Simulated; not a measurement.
Below is a relaxed structure of Hf3TiO8. The cell was found from a structure generator's guess, not taken from experiment.

Method: DFT PBE, scalar-relativistic, plane waves, PAW. Cutoff 420 eV, Γ-centred mesh, Gaussian smearing, no spin polarisation.

```yaml
crystal:
  lattice:
    - [3.40470, -3.41038, 0.00000]
    - [3.40470, 3.41038, 0.00000]
    - [0.00000, 0.00000, 6.35037]
  atoms:
    - { symbol: Hf, position: [0.00000, 0.00000, 0.00000] }
    - { symbol: Hf, position: [0.50000, 0.50000, 0.25455] }
    - { symbol: Hf, position: [0.50000, 0.50000, 0.74545] }
    - { symbol: Ti, position: [0.00000, 0.00000, 0.50000] }
    - { symbol: O, position: [0.80941, 0.19059, 0.26186] }
    - { symbol: O, position: [0.80941, 0.19059, 0.73814] }
    - { symbol: O, position: [0.69455, 0.69455, 0.00000] }
    - { symbol: O, position: [0.70429, 0.70429, 0.50000] }
    - { symbol: O, position: [0.30545, 0.30545, 0.00000] }
    - { symbol: O, position: [0.29571, 0.29571, 0.50000] }
    - { symbol: O, position: [0.19059, 0.80941, 0.26186] }
    - { symbol: O, position: [0.19059, 0.80941, 0.73814] }
```

The zero of energy is the elements' standard structures at the same level (O₂ as a molecule); no fitted shifts are applied.

Question: Find its symmetry and describe it.

Answer: Cmmm (No. 65), with Hf and Ti ordered on rutile sites. Conventional cell: a = 6.809 Å, b = 6.821 Å, c = 6.350 Å. Around Hf on a site of symmetry mmm lie 6 O at 2.08–2.11 Å and 2 Ti at 3.18 Å; Hf on a site of symmetry mm2 is surrounded by 6 O at 2.09–2.11 Å and 2 Hf at 3.12–3.23 Å; around Ti lie 6 O at 1.99–2.01 Å and 2 Hf at 3.18 Å; O on a site of symmetry m is surrounded by 1 Ti at 1.99 Å and 2 Hf at 2.11 Å; 2 more sites not described.

Question: How far does it lie from the elements in energy?

Answer: −3.312 eV/atom. Whether it is stable depends on the other phases of the system, which aren't compared here.

Question: Is it a metal?

Answer: No, the gap on the 6×6×4 mesh is 2.53 eV.

The last run used a 6×6×4 mesh (in the run's order of axes) for its 12-atom cell and Gaussian smearing of 0.02 eV. These runs have no spin–orbit coupling, which can matter for Hf. Kohn–Sham gaps at this level usually fall short of measured ones. A later test with randomly moved atoms came back to the same energy, though modes that don't fit the test's cell weren't probed.

Wall time of the runs with 12 atoms in the input, where recorded: PBE single point, 39 s; PBE cell relaxation (2 runs), 73 s to 2.5 min each. They ran on 4 threads of Intel Xeon at 2.5 GHz (Skylake/Cascade Lake). Launch command: `dft run input.yaml --threads 4 --pin off --max-ram 8192MiB --backend cpu --events-out ev --progress --plain --runs-dir out`. Each time covers all that its run computed. The hosts were shared, so the times are rough. The program was a development build.
